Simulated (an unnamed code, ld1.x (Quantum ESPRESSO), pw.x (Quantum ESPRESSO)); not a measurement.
# V (Z = 23): does the PAW potential hold in the solid?

vanadium, PAW, made with ld1.x (Quantum ESPRESSO) 7.5 (PBE, scalar-relativistic). Core [Ne], reference 3s2 3p6 3d3 4s2 4p0. Waves: 3s (bound): rcut 1.30, rcutus 1.75 bohr; 4s (bound): rcut 1.30, rcutus 1.75 bohr; 3p (bound): rcut 1.40, rcutus 1.80 bohr; 4p (bound, empty): rcut 1.40, rcutus 1.80 bohr; 3d (bound): rcut 1.35, rcutus 1.70 bohr; 3d channel at 0.25 Ry: rcut 1.35, rcutus 1.70 bohr. Local part: all-electron potential smoothed inside 1.35 bohr (lloc = -2). Core correction: Bessel-smoothed model core inside 1.75 bohr. Augmentation charge: BESSEL, radius 1.30 bohr.

Atomic tests: cutoffs needed: 35 Ry and 55 Ry (the cutoffs (Ry, on a coarse ladder) from which the occupation-weighted sum of valence levels, in a spherical-Bessel basis at the reference potential, stays within 10 and 1 mRy of its value at 400 Ry); ghost test: no extra level below or beside the all-electron valence levels (s, p, d, f tested) (spherical-Bessel basis up to 400 Ry, 20 bohr box); largest excitation error: +7.8 meV (all-electron minus pseudo) for 3s1 3p6 3d3 4s2 4p0, out of 7 test configurations.

Crystal test: fcc V in pw.x 7.5, no spin, 15³ k-points, Fermi–Dirac smearing 0.01 Ry, cutoffs 70/560 Ry. The reference is all-electron LAPW (unnamed code) with the same functional, mesh and smearing; V0 and B0 come from Birch–Murnaghan fits to the pressures at five volumes. Errors are pseudo minus all-electron; Δ is the rms difference of the E(V) curves that follow from these fits, minima aligned, over ±6 % about the mean V0. Mesh and smearing are coarse, so the numbers serve the comparison and aren't converged zero-temperature values; the lattice is a test structure that the element need not adopt.

| V (Å³/atom) | P all-electron (GPa) | P pseudo (GPa) |
| --- | --- | --- |
| 13.271 | 9.40 | 8.06 |
| 13.620 | 4.23 | 2.95 |
| 13.969 | -0.35 | -1.56 |
| 14.318 | -4.40 | -5.55 |
| 14.667 | -7.98 | -9.08 |

All-electron: a0 = 3.820 Å (V0 = 13.94 Å³/atom), B0 = 173.4 GPa.

Pseudopotential: mean pressure error (GPa): -1.21; a0 (Å): 3.812; a0 error (%): -0.23; B0 error (%): +1.3; Δ (meV/atom): 3.7.

Problem. At the middle volume, how do free energy and pressure move when the wave cutoff is lowered (ecutrho held at 560 Ry)?

Solution.

```tsv
cutoff (Ry)	shift of F (meV/atom)	shift of P (GPa)
32	+457.5	-19.67
42	+43.9	-1.06
56	+13.2	-0.79
```

The run at the middle volume (120 k-points, 10 iterations) took about 35 s on one core of a shared host (Neoverse-V1, 32 threads, 247 GiB, load 27).
